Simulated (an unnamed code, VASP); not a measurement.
**AlP: VASP beside the unnamed code**

```
P Al
1.0
     0.00000    2.57011    2.57011
     2.57011    0.00000    2.57011
     2.57011    2.57011    0.00000
P Al
1 1
Cartesian
  2.5701 2.5701 2.5701
  0.0000 0.0000 0.0000
```

The cell was built by a generator and needn't be a form met in nature.

Alike in both runs: task single point; functional PBE; k mesh 6 × 6 × 6; no spin polarisation.

|  | VASP | unnamed code |
| --- | --- | --- |
| version | VASP 6.6.1 | unnamed code |
| potentials or method | VASP PAW PBE potentials, release 64 (P, Al) | PAW plane waves |
| plane-wave cutoff (eV) | 520 | 420 |
| occupations | methfessel-paxton of order 1, width 0.025 eV | cold, width 0.025 eV |
| valence electrons in the cell | 8 | 8 |

```csv
,VASP,unnamed code,unnamed code less VASP
gap on the k mesh at the Fermi level (eV),none,none,-
pressure (GPa),-3.4,-3.3,+0.04
```

A gap of «none» marks a metal or a gap that the smearing closes.

Cost of the runs:

- unnamed code: 0.61 s of wall time on 1 thread of an Arm Neoverse V1, started by `dft run input.yaml --threads 1 --pin off --max-ram 2560MiB --backend cpu --events-out ev --progress --plain --runs-dir out`.

Each time is that of a single run on a shared host, so it is rough. A run may also have computed things that aren't shown. The unnamed code was a development build.
